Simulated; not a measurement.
# 6 guesses for Cu5SnO2 and where they end

These are results of DFT PBE, scalar-relativistic, plane waves, PAW, not measurements. All cells share a 420 eV cutoff and Γ-centred k meshes spaced about 0.3 Å⁻¹ or finer (0.25 for metals, 2π included). No spin polarisation in the final relaxations.

Each guess was relaxed in cell and atoms at zero pressure, within the symmetry of its start. These are static total energies at zero pressure. Coordination counts Cu or Sn atoms around O (for each partner element, those within 1.25 times its shortest distance or 1.15 times the sum of covalent radii, where it is the nearest in units of that sum or under 1.3; a plus sign parts groups by distance over the sum of covalent radii).

```
guess                            made from  start group  V start (Å³/atom)  end group  V end (Å³/atom)  coordination at the end  gap on mesh (eV)  E over the lowest end (meV/atom)
    1  a cell proposed by chemical analogy        P-3m1               13.1      P-3m1             14.1                      O 4                 0                                 0
    2  a cell proposed by chemical analogy        P-3m1               13.1          ?                ?                        ?                 ?                                 ?
    3                          random cell       P6/mmm               15.6     P6/mmm             12.6                    O 2+3                 0                               106
    4  a cell proposed by chemical analogy       P4/mmm               13.1     P4/mmm             14.8                      O 4                 0                               107
    5  a cell proposed by chemical analogy       I4/mmm               13.1     I4/mmm             13.6                      O 4                 0                                79
    6  a cell proposed by chemical analogy       I4/mmm               13.1     I4/mmm             13.8                      O 4                 0                                88
```

Guess 2 as it starts:

```xyz
8
Lattice="2.8500 0.0000 0.0000 -1.4250 2.4682 0.0000 0.0000 0.0000 14.9500" Properties=species:S:1:pos:R:3 pbc="T T T"
Cu    0.0000    0.0000    0.0000
Cu    1.4250    0.8227   12.0048
Cu    0.0000    1.6454    2.9451
Cu    1.4250    0.8227    5.1577
Cu    0.0000    1.6454    9.7922
Sn    0.0000    0.0000    7.4750
O     0.0000    0.0000   13.0962
O     0.0000    0.0000    1.8538
```

Task: Predict the end of this guess and its energy over the lowest end.

Result: It ends in space group P-3m1 (No. 164), with a = 3.168 Å, c = 12.915 Å, 14.0 Å³/atom and no gap; its coordination is O 4. It lies 110 meV/atom over the lowest end, within the noise of guess 4 and so the highest of the set. Counting Cu or Sn atoms around O, this end and the lowest (guess 1) both have O 4.

```cif
data_structure
_symmetry_space_group_name_H-M 'P 1'
_symmetry_Int_Tables_number 1
_cell_length_a 3.1678
_cell_length_b 3.1678
_cell_length_c 12.9148
_cell_angle_alpha 90.000
_cell_angle_beta 90.000
_cell_angle_gamma 120.000
_cell_volume 112.24
loop_
_atom_site_label
_atom_site_type_symbol
_atom_site_fract_x
_atom_site_fract_y
_atom_site_fract_z
_atom_site_occupancy
Cu1 Cu 0.00000 0.00000 0.00000 1
Cu2 Cu 0.66667 0.33333 0.79839 1
Cu3 Cu 0.33333 0.66667 0.20161 1
Cu4 Cu 0.66667 0.33333 0.34100 1
Cu5 Cu 0.33333 0.66667 0.65900 1
Sn1 Sn 0.00000 0.00000 0.50000 1
O1 O 0.00000 0.00000 0.85902 1
O2 O 0.00000 0.00000 0.14098 1
```

Formation energies are uncorrected and refer to the elements' standard structures at the same level (O₂ as a molecule). The references include grey tin.

Task: Is the lowest end bound against the elements?

Result: Yes: its formation energy is −0.19 eV/atom. Whether it is stable depends on the other phases of the system, which aren't compared here.

The k mesh leaves some 4 meV/atom of noise in the energy of each metallic cell. In P-3m1 at 14.1 Å³/atom, I4/mmm at 13.6 Å³/atom, I4/mmm at 13.8 Å³/atom, P6/mmm, P4/mmm and others an odd number of electrons in the primitive cell allows no gap without spin; a larger cell or a magnetic state could open one. No Hubbard U is applied to the 3d shell of Cu. Cells relaxed within their symmetry can be saddle points. A lower structure may well exist outside this small set. Some structure types and database cells were kept out of the candidates from the start, so a known form may be missing.

Time and hardware: 12 of the runs behind this (PBE cell relaxation; inputs of 8 atoms) needed 1.7 to 9.6 min of wall time each (median 3 min), on one thread of Intel Xeon Platinum 8488C (Sapphire Rapids). Launch command: `dft run input.yaml --threads 1 --pin off --max-ram 2560MiB --backend cpu --events-out ev --progress --plain --runs-dir out`. The hosts were shared, and the program was a development build.
